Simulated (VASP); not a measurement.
# graphene: binding and level alignment on metals, part 2 of 3

Does the doping of graphene follow the work function of the metal under it?

VASP 6.6.1, plane waves and PAW; the level of theory is named at each step.

So far: Starting point; Relax the free sheet, PBE; Levels of the free sheet, PBE; Relax the metal slab, PBE.

## Step 5: Work function of the metal, PBE

Level: PBE with D3(BJ); plane waves and PAW (Os).

File INCAR:

```
SYSTEM = Os
PREC = Normal
ENCUT = 400
EDIFF = 1E-06
NELM = 120
ISMEAR = 1
SIGMA = 0.1
LREAL = Auto
ALGO = Fast
GGA = PE
IVDW = 12
NBANDS = 60
LASPH = .TRUE.
LORBIT = 11
LWAVE = .FALSE.
LCHARG = .FALSE.
KPAR = 4
IDIPOL = 3
LDIPOL = .TRUE.
DIPOL = 0.5 0.5 0.424
LVHAR = .TRUE.
LVACPOTAV = .TRUE.
NEDOS = 1500
```

File POSCAR:

```
Os
1.0
    4.9263516950      0.0000000000      0.0000000000
   -2.4631758470      4.2663457160      0.0000000000
    0.0000000000      0.0000000000     26.2904568410
Os
12
Selective dynamics
Direct
    0.0000000000      0.0000000000      0.3042929250  F F F
    0.3333330000      0.6666670000      0.3042929250  F F F
    0.6666670000      0.3333330000      0.3042929250  F F F
    0.3333333330      0.3333333330      0.3840488210  F F F
    0.6666663330      0.0000003330      0.3840488210  F F F
    0.0000003330      0.6666663330      0.3840488210  F F F
    0.0000000000      0.0000000000      0.4644765429  T T T
    0.3333330000      0.6666670000      0.4644765429  T T T
    0.6666670000      0.3333330000      0.4644765429  T T T
    0.3333333330      0.3333333330      0.5421536699  T T T
    0.6666663330      0.0000003330      0.5421536699  T T T
    0.0000003330      0.6666663330      0.5421536699  T T T
```

File KPOINTS:

```
Automatic mesh
0
Gamma
9 9 1
0 0 0
```

The projector-augmented-wave data sets are Os (PBE family, release 64).

On the command line:

```
mpirun -np 4 vasp_std
```

Log:

```text
[... set-up lines as in an earlier step ...]
 entering main loop
       N       E                     dE             d eps       ncg     rms          rms(c)
DAV:   1     0.609924671239E+03    0.60992E+03   -0.33041E+04  1440   0.107E+03
DAV:   2    -0.557657666639E+02   -0.66569E+03   -0.61449E+03  1872   0.348E+02
DAV:   3    -0.129371577971E+03   -0.73606E+02   -0.69802E+02  1740   0.104E+02
DAV:   4    -0.134721823310E+03   -0.53502E+01   -0.51845E+01  2256   0.252E+01
[...]
RMM:  26    -0.126006837435E+03   -0.13129E-05   -0.31085E-07   925   0.217E-03    0.791E-04
RMM:  27    -0.126006838826E+03   -0.13909E-05   -0.24632E-07   830   0.177E-03    0.531E-04
RMM:  28    -0.126006839168E+03   -0.34224E-06   -0.13558E-07   722   0.146E-03
 [... a notice as in an earlier step ...]

   1 F= -.13128145E+03 E0= -.13128347E+03  d E =0.608179E-02
```

Wall time 62 s (4 MPI ranks of Intel Xeon 6975P-C (Granite Rapids), shared host); peak memory 1.5 GiB; 3.3 min of CPU time.

Parts of OUTCAR (step 5):

```text
 Edisp (eV)   -5.27461

  Total     -41.15812   -41.15812    -4.31029    -0.00000     0.00000    -0.00000
  in kB    -119.34013  -119.34013   -12.49790    -0.00000     0.00000    -0.00000
  external pressure =      -83.73 kB  Pullay stress =        0.00 kB

 POSITION                                       TOTAL-FORCE (eV/Angst)
 -----------------------------------------------------------------------------------
      0.00000      0.00000      8.00000        -0.000000     -0.000000      0.659050
     -0.00000      2.84423      8.00000         0.000000      0.000000      0.659050
      2.46318      1.42211      8.00000        -0.000000     -0.000000      0.659050
      0.82106      1.42212     10.09682         0.000000     -0.000000     -0.647754
      3.28423      0.00000     10.09682        -0.000000     -0.000000     -0.647754
     -1.64211      2.84423     10.09682        -0.000000      0.000000     -0.647754
      0.00000      0.00000     12.21130         0.000000     -0.000000     -0.050174
     -0.00000      2.84423     12.21130        -0.000000     -0.000000     -0.050174
      2.46318      1.42211     12.21130         0.000000     -0.000000     -0.050174
      0.82106      1.42212     14.25347        -0.000000      0.000000      0.038877
      3.28423      0.00000     14.25347         0.000000     -0.000000      0.038877
     -1.64211      2.84423     14.25347         0.000000      0.000000      0.038877
 -----------------------------------------------------------------------------------
    total drift:                                0.000001      0.000001      0.071012

  FREE ENERGIE OF THE ION-ELECTRON SYSTEM (eV)
  ---------------------------------------------------
  free  energy   TOTEN  =      -131.2814477146 eV

  energy  without entropy=     -131.2875295004  energy(sigma->0) =     -131.28347498

[... 1 part as in an earlier step ...]

[... 2 further parts left out ...]
[key lines of the parts left out:]
E-fermi :  -0.7697
```

Numbers from this step:

```
energy(sigma→0) of the program      : -131.2835 eV
work function, upper and lower side : 5.25, 5.29 eV
```

VASP warns that it found no field-free region by its own threshold; the planar potential, read 60 % of the way from the top atom to the cell's edge, stands at 5.25 eV above the Fermi level.

## Step 6: Relax the contact, PBE

The sheet is set on the slab and relaxes with the two upper layers.

Level: PBE with D3(BJ); plane waves and PAW (Os, C).

System, named by how it was started: graphene on Os. The cell holds 20 atoms: 12 Os and 8 C. Cell: a = 4.926 Å, b = 4.926 Å, c = 26.290 Å, α = 90.0°, β = 90.0°, γ = 120.0°. It derives from C. Graphene on 4 layers of Os, the metal strained to the sheet. Vacuum lies along c.

File INCAR:

```
SYSTEM = Os3C2
PREC = Normal
ENCUT = 400
EDIFF = 1E-05
NELM = 120
ISMEAR = 1
SIGMA = 0.1
LREAL = Auto
ALGO = Fast
GGA = PE
IVDW = 12
NBANDS = 84
LASPH = .TRUE.
LORBIT = 11
LWAVE = .FALSE.
LCHARG = .FALSE.
KPAR = 4
IBRION = 2
NSW = 50
ISIF = 2
EDIFFG = -0.03
POTIM = 0.5
MAXMIX = 40
IDIPOL = 3
LDIPOL = .TRUE.
DIPOL = 0.5 0.5 0.517
```

File POSCAR:

```
Os3C2
1.0
    4.9263516950      0.0000000000      0.0000000000
   -2.4631758470      4.2663457160      0.0000000000
    0.0000000000      0.0000000000     26.2904568410
Os C
12 8
Selective dynamics
Direct
    0.0000000000      0.0000000000      0.3042929250  F F F
    0.3333330000      0.6666670000      0.3042929250  F F F
    0.6666670000      0.3333330000      0.3042929250  F F F
    0.3333333330      0.3333333330      0.3840488210  F F F
    0.6666663330      0.0000003330      0.3840488210  F F F
    0.0000003330      0.6666663330      0.3840488210  F F F
    0.0000000000      0.0000000000      0.4644765430  T T T
    0.3333330000      0.6666670000      0.4644765430  T T T
    0.6666670000      0.3333330000      0.4644765430  T T T
    0.3333333330      0.3333333330      0.5421536700  T T T
    0.6666663330      0.0000003330      0.5421536700  T T T
    0.0000003330      0.6666663330      0.5421536700  T T T
    0.1666666670      0.3333333330      0.6562635170  T T T
    0.1666666670      0.8333333330      0.6562635170  T T T
    0.6666666670      0.3333333330      0.6562635170  T T T
    0.6666666670      0.8333333330      0.6562635170  T T T
    0.3333333330      0.1666666670      0.6562635170  T T T
    0.3333333330      0.6666666670      0.6562635170  T T T
    0.8333333330      0.1666666670      0.6562635170  T T T
    0.8333333330      0.6666666670      0.6562635170  T T T
```

File KPOINTS:

```
Automatic mesh
0
Gamma
6 6 1
0 0 0
```

The projector-augmented-wave data sets are Os and C (PBE family, release 64).

On the command line:

```
mpirun -np 4 vasp_std
```

Log:

```text
[banner, memory and clock lines left out]
running    4 mpi-ranks, on    1 nodes
[...]
LDA part: xc-table for (Slater+PW92), standard interpolation
 POSCAR, INCAR and KPOINTS ok, starting setup
[...]
entering main loop
       N       E                     dE             d eps       ncg     rms          rms(c)
DAV:   1     0.844782539234E+03    0.84478E+03   -0.47986E+04  1176   0.107E+03
DAV:   2    -0.102717654748E+03   -0.94750E+03   -0.86366E+03  1424   0.373E+02
DAV:   3    -0.211285875148E+03   -0.10857E+03   -0.10365E+03  1496   0.111E+02
DAV:   4    -0.217082630167E+03   -0.57968E+01   -0.56043E+01  1632   0.248E+01
[...]
RMM:  32    -0.199408313009E+03   -0.16182E-04   -0.28874E-06   644   0.487E-03    0.474E-03
RMM:  33    -0.199408327626E+03   -0.14617E-04   -0.17336E-06   562   0.383E-03    0.491E-03
RMM:  34    -0.199408333805E+03   -0.61795E-05   -0.15418E-06   550   0.340E-03
   1 F= -.20630809E+03 E0= -.20631291E+03  d E =-.206308E+03
[... from here on, the cycles between the ionic steps are left out ...]
   2 F= -.20631658E+03 E0= -.20632107E+03  d E =-.849723E-02
   4 F= -.20632673E+03 E0= -.20633121E+03  d E =-.893401E-02
   7 F= -.20633381E+03 E0= -.20633835E+03  d E =-.333247E-02
  10 F= -.20633882E+03 E0= -.20634376E+03  d E =-.324888E-02
  13 F= -.20634731E+03 E0= -.20635147E+03  d E =-.848997E-02
  16 F= -.20636485E+03 E0= -.20636943E+03  d E =-.148160E-01
  19 F= -.20639676E+03 E0= -.20640176E+03  d E =-.187512E-01
  22 F= -.20640929E+03 E0= -.20641408E+03  d E =-.114754E-01
  25 F= -.20641420E+03 E0= -.20641882E+03  d E =-.147902E-02
  28 F= -.20641800E+03 E0= -.20642253E+03  d E =-.133348E-02
  31 F= -.20641938E+03 E0= -.20642392E+03  d E =-.250656E-03
  34 F= -.20641993E+03 E0= -.20642453E+03  d E =-.805142E-03
  37 F= -.20642031E+03 E0= -.20642490E+03  d E =-.133229E-03
  38 F= -.20642058E+03 E0= -.20642511E+03  d E =-.396799E-03
[...]
reached required accuracy - stopping structural energy minimisation
```

Run time: 7.4 min. Hardware: 4 MPI ranks; peak memory 1.7 GiB; 28 min of CPU time.

Parts of OUTCAR (step 6):

```text
 Edisp (eV)   -6.80529

 Edisp (eV)   -6.80441

  Total     -40.23616   -40.23616    -4.72905    -0.00000     0.00000    -0.00000
  in kB    -116.66686  -116.66686   -13.71213    -0.00000     0.00000    -0.00000
  external pressure =      -82.35 kB  Pullay stress =        0.00 kB

 POSITION                                       TOTAL-FORCE (eV/Angst)
 -----------------------------------------------------------------------------------
      0.00000      0.00000      8.00000        -0.000000     -0.000000      0.745895
     -0.00000      2.84423      8.00000         0.000000     -0.000000      0.748399
      2.46318      1.42211      8.00000        -0.000000     -0.000000      0.748399
      0.82106      1.42212     10.09682         0.010176      0.017625     -0.794385
      3.28423      0.00000     10.09682        -0.020352     -0.000000     -0.794385
     -1.64211      2.84423     10.09682         0.010176     -0.017625     -0.794385
     -0.00000      0.00000     12.20136         0.000000     -0.000000     -0.024851
     -0.00000      2.84423     12.21097         0.000000     -0.000000     -0.001318
      2.46318      1.42211     12.21097        -0.000000     -0.000000     -0.001318
      0.81504      1.41169     14.24755         0.010365      0.017952      0.006716
      3.29627      0.00000     14.24755        -0.020729     -0.000000      0.006716
     -1.64813      2.85465     14.24755         0.010365     -0.017952      0.006716
      0.00052      1.42304     17.48814        -0.009249      0.005890      0.015930
     -1.23105      3.55438     17.48814         0.009726      0.005065      0.015930
[...]
-----------------------------------------------------------------------------------
    total drift:                               -0.000014     -0.000024      0.005430

  FREE ENERGIE OF THE ION-ELECTRON SYSTEM (eV)
  ---------------------------------------------------
  free  energy   TOTEN  =      -206.4205765495 eV

  energy  without entropy=     -206.4341890798  energy(sigma->0) =     -206.42511406

[... 2 parts as in an earlier step ...]

[... 2 further parts left out ...]
[key lines of the parts left out:]
E-fermi :   0.7913
```

Numbers from this step:

* energy(sigma→0) of the program: -206.4251 eV
* ionic steps: 38

## Step 7: Levels of the contact, PBE

The shift of the core potential in the sheet carries its free levels over.

Level: PBE with D3(BJ); plane waves and PAW (Os, C).

File INCAR:

```
SYSTEM = Os3C2
PREC = Normal
ENCUT = 400
EDIFF = 1E-06
NELM = 120
ISMEAR = 1
SIGMA = 0.1
LREAL = .FALSE.
ALGO = Fast
GGA = PE
IVDW = 12
NBANDS = 108
LASPH = .TRUE.
LORBIT = 11
LWAVE = .FALSE.
LCHARG = .TRUE.
KPAR = 4
IDIPOL = 3
LDIPOL = .TRUE.
DIPOL = 0.5 0.5 0.52
LVHAR = .TRUE.
LVACPOTAV = .TRUE.
NEDOS = 1500
```

File POSCAR:

```
Os3C2
1.0
    4.9263516950      0.0000000000      0.0000000000
   -2.4631758470      4.2663457160      0.0000000000
    0.0000000000      0.0000000000     26.2904568410
Os C
12 8
Selective dynamics
Direct
    0.0000000000      0.0000000000      0.3042929250  F F F
    0.3333330000      0.6666670000      0.3042929250  F F F
    0.6666670000      0.3333330000      0.3042929250  F F F
    0.3333333330      0.3333333330      0.3840488210  F F F
    0.6666663330      0.0000003330      0.3840488210  F F F
    0.0000003330      0.6666663330      0.3840488210  F F F
    0.0000000000      0.0000000000      0.4640985063  T T T
    0.3333330000      0.6666670000      0.4644639144  T T T
    0.6666670000      0.3333330000      0.4644639144  T T T
    0.3308907538      0.3308907538      0.5419284670  T T T
    0.6691089122      0.0000003330      0.5419284670  T T T
    0.0000003330      0.6691089122      0.5419284670  T T T
    0.1668802783      0.3335492845      0.6651897168  T T T
    0.1666690072      0.8331197217      0.6651897168  T T T
    0.6666666670      0.3333333330      0.6656040446  T T T
    0.6664507155      0.8333309928      0.6651897168  T T T
    0.3335492845      0.1668802783      0.6651897168  T T T
    0.3333333330      0.6666666670      0.6656040446  T T T
    0.8331197217      0.1666690072      0.6651897168  T T T
    0.8333309928      0.6664507155      0.6651897168  T T T
```

File KPOINTS:

```
Automatic mesh
0
Gamma
9 9 1
0 0 0
```

On the command line:

```
mpirun -np 4 vasp_std
```

Log:

```text
[banner, memory and clock lines left out]
running    4 mpi-ranks, on    1 nodes
[...]
|                                                                             |
|               ----> ADVICE to this user running VASP <----                  |
|                                                                             |
|     You have a (more or less) 'large supercell' and for larger cells it     |
|     might be more efficient to use real-space projection operators.         |
|     Therefore, try LREAL= Auto in the INCAR file.                           |
|     Mind: For very accurate calculation, you might also keep the            |
|     reciprocal projection scheme (i.e. LREAL=.FALSE.).                      |
|                                                                             |

 LDA part: xc-table for (Slater+PW92), standard interpolation
 POSCAR, INCAR and KPOINTS ok, starting setup
[...]
entering main loop
       N       E                     dE             d eps       ncg     rms          rms(c)
DAV:   1     0.768291943509E+03    0.76829E+03   -0.46535E+04  2600   0.827E+02
DAV:   2    -0.131809841390E+03   -0.90010E+03   -0.80135E+03  3088   0.306E+02
DAV:   3    -0.215413116952E+03   -0.83603E+02   -0.80030E+02  3128   0.807E+01
DAV:   4    -0.217477395698E+03   -0.20643E+01   -0.20367E+01  3152   0.143E+01
[...]
RMM:  35    -0.199670442263E+03   -0.19684E-05   -0.19293E-07  1798   0.980E-04    0.293E-03
RMM:  36    -0.199670443309E+03   -0.10460E-05   -0.17095E-07  1743   0.834E-04    0.265E-03
RMM:  37    -0.199670443443E+03   -0.13431E-06   -0.36742E-08  1414   0.585E-04
 [... a notice as in an earlier step ...]

   1 F= -.20647485E+03 E0= -.20647614E+03  d E =0.384817E-02
```

Wall time 2.5 min (4 MPI ranks); peak memory 2.1 GiB; 10 min of CPU time.

Parts of OUTCAR (step 7):

```text
 Edisp (eV)   -6.80441

  Total     -40.18801   -40.18801    -4.48909    -0.00000     0.00000    -0.00000
  in kB    -116.52726  -116.52726   -13.01634    -0.00000     0.00000    -0.00000
  external pressure =      -82.02 kB  Pullay stress =        0.00 kB

 POSITION                                       TOTAL-FORCE (eV/Angst)
 -----------------------------------------------------------------------------------
      0.00000      0.00000      8.00000        -0.000000     -0.000000      0.674081
     -0.00000      2.84423      8.00000         0.000000      0.000000      0.681549
      2.46318      1.42211      8.00000        -0.000000     -0.000000      0.681549
      0.82106      1.42212     10.09682         0.014085      0.024396     -0.695794
      3.28423      0.00000     10.09682        -0.028170     -0.000000     -0.695794
     -1.64211      2.84423     10.09682         0.014085     -0.024396     -0.695794
      0.00000      0.00000     12.20136        -0.000000     -0.000000     -0.017123
     -0.00000      2.84423     12.21097        -0.000000      0.000000     -0.034788
      2.46318      1.42211     12.21097         0.000000     -0.000000     -0.034788
      0.81504      1.41169     14.24755         0.016645      0.028830     -0.029782
      3.29627      0.00000     14.24755        -0.033290     -0.000000     -0.029782
     -1.64813      2.85465     14.24755         0.016645     -0.028830     -0.029782
      0.00052      1.42304     17.48814        -0.000241     -0.002307      0.029398
     -1.23105      3.55438     17.48814        -0.001877      0.001362      0.029398
[...]
-----------------------------------------------------------------------------------
    total drift:                               -0.000013     -0.000023      0.005912

  FREE ENERGIE OF THE ION-ELECTRON SYSTEM (eV)
  ---------------------------------------------------
  free  energy   TOTEN  =      -206.4748528769 eV

  energy  without entropy=     -206.4787010511  energy(sigma->0) =     -206.47613560

[... 1 part as in an earlier step ...]

[... 2 further parts left out ...]
[key lines of the parts left out:]
E-fermi :   0.8587
```

Numbers from this step:

```
energy(sigma→0) of the program      : -206.4761 eV
work function, upper and lower side : 4.12, 5.29 eV
```

VASP warns that it found no field-free region by its own threshold; the planar potential, read 60 % of the way from the top atom to the cell's edge, stands at 4.12 eV above the Fermi level.

(Part 2 of 3 ends here.)

[Lines on the potential files, build, host, timing and source positions are cut from VASP's logs without a mark.]

[Logs are printed without paths, hosts, clocks, repeated set-up lines and the standing remarks that a program may print on its own settings, such as how far it seeks lower states.]

[Hosts, paths, dates, database ids (printed as entryN), source tags and the programs' standing remarks are cut or masked in the printed files.]

[In band tables of VASP the shares of atoms and orbitals are scaled to a sum of 1 inside the atoms' spheres.]
